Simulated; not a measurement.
# Trial structures of Zr₅N₂: starts and ends

Level of theory: DFT PBE, scalar-relativistic, plane waves, PAW. All cells share a 420 eV cutoff and Γ-centred k meshes spaced about 0.3 Å⁻¹ or finer (0.25 for metals, 2π included). No spin polarisation in the final relaxations.

Each guess was relaxed in cell and atoms at zero pressure, within the symmetry of its start. Temperature and zero-point effects are left out. Coordination counts Zr atoms around N (those within 1.25 times the shortest such distance or 1.15 times the sum of covalent radii, 1.27 where that leaves under three).

```json
{"guess": "1", "made from": "a cell proposed by chemical analogy", "start group": "P6_3/mmc", "V start (Å³/atom)": "15.6", "end group": "P6_3/mmc", "V end (Å³/atom)": "17.5", "coordination at the end": "N 6", "gap on mesh (eV)": "0", "E over the lowest end (meV/atom)": "0"}
{"guess": "2", "made from": "a cell proposed by chemical analogy", "start group": "P-3m1", "V start (Å³/atom)": "15.6", "end group": "P-3m1", "V end (Å³/atom)": "17.5", "coordination at the end": "N 6", "gap on mesh (eV)": "0", "E over the lowest end (meV/atom)": "0"}
{"guess": "3", "made from": "a cell proposed by chemical analogy", "start group": "P-3m1", "V start (Å³/atom)": "15.6", "end group": "P-3m1", "V end (Å³/atom)": "17.1", "coordination at the end": "N 6", "gap on mesh (eV)": "0", "E over the lowest end (meV/atom)": "27"}
{"guess": "4", "made from": "a cell proposed by chemical analogy", "start group": "R-3m", "V start (Å³/atom)": "15.6", "end group": "?", "V end (Å³/atom)": "?", "coordination at the end": "?", "gap on mesh (eV)": "?", "E over the lowest end (meV/atom)": "?"}
```

Guess 4 as it starts:

```xyz
7
Lattice="1.6000 0.9238 12.3333 -1.6000 0.9238 12.3333 0.0000 -1.8475 12.3333" Properties=species:S:1:pos:R:3 pbc="T T T"
Zr    0.0000    0.0000   22.2000
Zr    0.0000    0.0000    7.4000
Zr    0.0000    0.0000   14.8000
Zr    0.0000    0.0000   29.6000
Zr    0.0000    0.0000    0.0000
N     0.0000    0.0000   33.3000
N     0.0000    0.0000    3.7000
```

Q: Fill in the missing row: what does this guess relax into, and where does it rank?

A: It ends in space group R-3m (No. 166), with a = 3.265 Å, c = 39.748 Å, 17.5 Å³/atom and no gap; its coordination is N 6. It lies 12 meV/atom over the lowest end, above guess 2 and below guess 3. Counting Zr atoms around N, this end and the lowest (guess 1) both have N 6.

Space group R-3m:H (No. 166). a = 3.265 Å, b = 3.265 Å, c = 39.748 Å, α = 90.00°, β = 90.00°, γ = 120.00°
```json
{"atom": "Zr", "site": "6c", "symmetry": "3m", "x": "0.6667", "y": "0.3333", "z": "0.9318"}
{"atom": "Zr", "site": "6c", "symmetry": "3m", "x": "0.3333", "y": "0.6667", "z": "0.8686"}
{"atom": "Zr", "site": "3a", "symmetry": "-3m", "x": "0.0000", "y": "0.0000", "z": "0.0000"}
{"atom": "N", "site": "6c", "symmetry": "3m", "x": "0.0000", "y": "0.0000", "z": "0.8998"}
```

Energies over the elements count from the elements' standard structures at the same level (N₂ as a molecule), with no fitted energy shifts.

Q: Is the lowest end bound against the elements?

A: Yes: its formation energy is −1.00 eV/atom. Whether it is stable depends on the other phases of the system, which aren't compared here.

The k mesh leaves some 4 meV/atom of noise in the energy of each metallic cell. A magnetic state wasn't ruled out in cells without spin, among them P6_3/mmc. Cells relaxed within their symmetry can be saddle points. A lower structure may well exist outside this small set. Some candidate types were left out of the draw beforehand, so a known form may be missing.

All four ends keep nitrogen six-coordinate and metallic, so neither the first-shell count nor a gap explains their ranking. In the R-3m end, the coordinates describe cubic-type stacking of Zr layers with nitrogen in octahedral holes, filling two of every five interlayer gaps. The filled gaps are thinner than the empty ones, as expected when Zr–N bonds draw the adjoining metal layers together. Mixing of N 2p with Zr 4d states provides strong polar bonding, while the excess zirconium leaves d electrons for metallic bonding, consistent with the formation energy of −1.00 eV/atom.

The remaining differences probably reflect metal stacking and the distribution of filled layers. Density alone doesn't set the order, since the most compact end, guess 3, is also the highest. Guesses 1 and 2 are not separated in energy or volume, and may be closely related stackings or one structure described in two symmetries. Because nitrogen readily occupies octahedral sites in zirconium at random, these ordered cells leave open whether a disordered solid solution would form instead at this composition.

Timing: 8 of the runs behind this (PBE cell relaxation; inputs of 7 to 14 atoms) needed 15 s to 3.4 min of wall time each (median 54 s), on one thread of Intel Xeon 6975P-C (Granite Rapids). Launch command: `dft run input.yaml --threads 1 --pin off --max-ram 2560MiB --backend cpu --events-out ev --progress --plain --runs-dir out`. The hosts were shared, so the times are rough. The program was a development build.
